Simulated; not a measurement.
This Sn5Ge2Se structure is the end of a relaxation. The cell was found from a proposed guess, not taken from experiment.

Theory: DFT PBE, scalar-relativistic, plane waves, PAW. Cutoff 420 eV, Γ-centred mesh, Gaussian smearing, no spin polarisation.

```cif
data_structure
_symmetry_space_group_name_H-M 'P 1'
_symmetry_Int_Tables_number 1
_cell_length_a 14.2699
_cell_length_b 14.2699
_cell_length_c 14.2699
_cell_angle_alpha 16.790
_cell_angle_beta 16.790
_cell_angle_gamma 16.790
_cell_volume 211.49
loop_
_atom_site_label
_atom_site_type_symbol
_atom_site_fract_x
_atom_site_fract_y
_atom_site_fract_z
_atom_site_occupancy
Sn1 Sn 0.37637 0.37637 0.37637 1
Sn2 Sn 0.11773 0.11773 0.11773 1
Sn3 Sn 0.88227 0.88227 0.88227 1
Sn4 Sn 0.50000 0.50000 0.50000 1
Sn5 Sn 0.62363 0.62363 0.62363 1
Ge1 Ge 0.75053 0.75053 0.75053 1
Ge2 Ge 0.24947 0.24947 0.24947 1
Se1 Se 0.00000 0.00000 0.00000 1
```

The zero of energy is the elements' standard structures at the same level; no fitted shifts are applied. The references include grey tin.

Task: What space group does it have?

Result: R-3m (No. 166). Conventional cell: a = 4.167 Å, c = 42.197 Å. Sn on a site of symmetry 3m has 3 Ge at 2.96 Å and 3 Se at 3.01 Å; Sn on a second site of symmetry 3m is surrounded by 3 Ge at 2.80 Å and 3 Sn at 3.17 Å; around Ge lie 6 Sn at 2.80–2.96 Å; Se has 6 Sn at 3.01 Å; 1 more site not described.

Task: How far does it lie from the elements in energy?

Result: +0.01 eV/atom. The formation energy is too near zero to say whether this cell lies below the elements.

Task: Is it a metal?

Result: Yes, bands cross the Fermi level on the 12×12×12 mesh.

The last run used a 12×12×12 mesh for its 8-atom cell and Gaussian smearing of 0.10 eV. For metals, differences of a few meV/atom aren't resolved. The reference form of Se is held partly by dispersion forces, which this level lacks. A structure relaxed within its symmetry needn't be a true minimum.

Timing: of two of the runs behind this (PBE cell relaxation; inputs of 8 atoms), the shorter needed 26 s of wall time and the longer 13 min, on one thread of Intel Xeon 6975P-C (Granite Rapids). Launch command: `dft run input.yaml --threads 1 --pin off --max-ram 2560MiB --backend cpu --events-out ev --progress --plain --runs-dir out`. The hosts were shared, so the times are rough. The program was a development build.
